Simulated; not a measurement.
# Te2Pd (Merenskyite): the cost of one run

Computed with an electronic-structure code (DFT PBE+D3(BJ), scalar-relativistic, plane waves, PAW, unless a step's input says otherwise).

The COD entry's cell or inner coordinates are ideal or old and differ from later refinements, so a difference from it is no clean test against experiment.

3 further runs of the same task are left out: 3 set aside as unsound or not needed.

**1. The system as given**

It takes space group P-3m1 (No. 164, trigonal). Conventional cell: a = 4.048 Å, b = 4.048 Å, c = 5.053 Å, α = 90.00°, β = 90.00°, γ = 120.00°. Te (site symmetry 3m) has 3 Pd at 2.71 Å as nearest neighbours. Pd (site symmetry -3m) is surrounded by 6 Te at 2.71 Å.

Coordinates:

```cif
data_structure
_symmetry_space_group_name_H-M 'P-3m1'
_symmetry_Int_Tables_number 164
_cell_length_a 4.0484
_cell_length_b 4.0484
_cell_length_c 5.0529
_cell_angle_alpha 90.000
_cell_angle_beta 90.000
_cell_angle_gamma 120.000
_cell_volume 71.72
loop_
_atom_site_label
_atom_site_type_symbol
_atom_site_symmetry_multiplicity
_atom_site_Wyckoff_symbol
_atom_site_fract_x
_atom_site_fract_y
_atom_site_fract_z
_atom_site_occupancy
Te1 Te 2 d 0.33333 0.66667 0.27226 1
Pd1 Pd 1 a 0.00000 0.00000 0.00000 1
```

It is the result of an earlier relaxation at this level (volume 23.91 Å³/atom; gap on the mesh: none (metal)).

**2. Strained cells: the elastic tensor**

input.yaml

```yaml
crystal:
  lattice:
    - [4.0483611527, 0.0, 0.0]
    - [-2.0241805763, 3.5059836019, 0.0]
    - [0.0, 0.0, 5.0529297259]
  atoms:
    - { symbol: Te, position: [0.3333333333, 0.6666666667, 0.2722575656] }
    - { symbol: Te, position: [0.6666666667, 0.3333333333, 0.7277424344] }
    - { symbol: Pd, position: [0.0, 0.0, 0.0] }
basis:
  ecutwfc: 420
kpoints:
  mp_grid: { grid: [12, 12, 8] }
hamiltonian:
  xc: pbe
  dispersion: d3bj
scf:
  occupations: { method: fermi_dirac, width: 0.15 }
output:
  forces: true
  stress: true
  eigenvalues: true
elastic:
  mode: relaxed_ion
  amplitude: 0.005
  stencil: two_point
```

Run with:

```sh
$ dft run input.yaml --threads 1 --pin off --max-ram 2560MiB --backend cpu --events-out ev --progress --plain --runs-dir out
```

**Question.** How long does this run take on 1 thread of Intel Xeon Platinum 8488C (Sapphire Rapids), shared host, and how much memory does it need?

About 12 min, with a peak of 0.9 GiB.
